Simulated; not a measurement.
Run, LaRh2

input.yaml

```yaml
crystal:
  lattice:
    - [0.0, 3.75256, 3.75256]
    - [3.75256, 0.0, 3.75256]
    - [3.75256, 3.75256, 0.0]
  atoms:
    - { symbol: Rh, position: [0.625, 0.625, 0.625] }
    - { symbol: Rh, position: [0.125, 0.625, 0.625] }
    - { symbol: Rh, position: [0.625, 0.625, 0.125] }
    - { symbol: Rh, position: [0.625, 0.125, 0.625] }
    - { symbol: La, position: [0.0, 0.0, 0.0] }
    - { symbol: La, position: [0.25, 0.25, 0.25] }
  symmetry: { tolerance: 0.0003 }
kpoints:
  mp_grid: { grid: [8, 8, 8], shift: [0, 0, 0] }
  band_path:
    path:
      - [0.0, 0.0, 0.0]
      - [0.5, 0.0, 0.5]
      - [0.625, 0.25, 0.625]
      - [0.375, 0.375, 0.75]
      - [0.0, 0.0, 0.0]
      - [0.5, 0.5, 0.5]
      - [0.5, 0.25, 0.75]
      - [0.5, 0.0, 0.5]
    npoints: 8
magnetization:
  spin_polarized: false
scf:
  occupations: { method: fermi_dirac }
  lower_state_search: "off"
  max_iter: 200
hamiltonian:
  pseudopotentials: { kind: paw }
  xc: lda
basis:
  ecutwfc: 420
  fft_grid_basis: typed
output:
  forces: true
  stress: true
  eigenvalues: true
  bader: true
  populations: true
  elf: true
  write_potential: true
  volumetric_format: npy
  dos:
    e_range: [-12, 8]
    de: 0.05
    projected: { site_lists: { La: [La], Rh: [Rh] } }
checkpoint:
  read: saved_state
```

The saved state is an earlier solution for the same cell, perhaps on another mesh. 

Excerpt of what it printed:

```
La: projections on atomic orbitals take those of the free atom [Kr 4d10] 4f0 5s2 5p6 5d1 6s2, of charge +0.00 (hamiltonian.pseudopotentials.projection_atoms); the dataset's partial waves leave at most 1.9e-5 of an orbital's norm unspanned inside its sphere
Pseudopotentials: kind: paw
Pseudopotential: Rh, paw, valence charge 17, recommended cutoff 420 eV (normal), Rh.paw
Pseudopotential: La, paw, valence charge 11, recommended cutoff 420 eV (normal), La.paw
Functional definition: SPW92
  exchange = slater_x
  correlation = pw_c
Crystal: 6 atoms, lattice volume = 105.685 Å³
Basis set: ecut = 420 eV, 2085 PW (Γ)
Bands: 54, of which v1, the nominal top of the filled ones, is band 45 counted from 1 (44 counted from 0)
Symmetry: 48 space group operations
Space group: Fd-3m (ITA 227), of the structure as read, at distance tolerance 1.4e-3 Å
k-points: 29 of 512
Initial density: read from a saved state, or passed on in memory by an earlier SCF of this step, an earlier step, the calling program or the single point that the run made first
Functional: x = slater, c = lda
SCF iter   1: F=—  Δρ=3.07e-3  dr2=1.18e-2
SCF iter   2: F=—  Δρ=1.10e-3  dr2=9.84e-4
SCF iter   3: F=—  Δρ=3.09e-4  dr2=4.56e-5
SCF iter   4: F=—  Δρ=4.32e-5  dr2=2.15e-6
SCF iter   5: F=—  Δρ=1.55e-5  dr2=2.26e-7
SCF iter   6: F=-37271.0239 eV  Δρ=1.21e-6  dr2=1.62e-9
Free energy (F): -37271.0239 eV
Harris-Foulkes:  -37271.0239 eV  (|F-HF|=7.86e-10)
Internal energy: -37270.9223 eV  (E = F + TS)
E sigma→0 (E₀):  -37270.9731 eV
Entropy (-TS):   -0.1016 eV (-16.932 meV/atom)
Fermi energy:    19.1280 eV
--- Stress (GPa, compression-positive) ---
        0.9413       0.0000       0.0000
        0.0000       0.9413       0.0000
        0.0000       0.0000       0.9413
  P = ⅓ Tr σ = 0.9413 GPa (9.413 kbar)
--- Löwdin populations: 6 sites ---
  site symbol       q [e]
     0     Rh     16.8948
     1     Rh     16.8948
     2     Rh     16.8948
     3     Rh     16.8948
     4     La     11.0512
     5     La     11.0512
  spilling = 0.0035 (of n_electrons = 90.0000)
--- Bader charges: 6 sites ---
  site symbol  charge [e]  shift [e]
     0     Rh     -0.6176     0.0000
     1     Rh     -0.6177     0.0000
     2     Rh     -0.6177     0.0000
     3     Rh     -0.6177     0.0000
     4     La      1.2353     0.0000
     5     La      1.2353     0.0000
```

Origin: a known structure type with other elements, at an estimated volume, so it need not be a known compound. Caveats: f levels without a U or exact exchange are poorly placed.

The run behind this (6 atoms in its input) took 25 s of wall time on one thread (processor not recorded). The program was a development build.
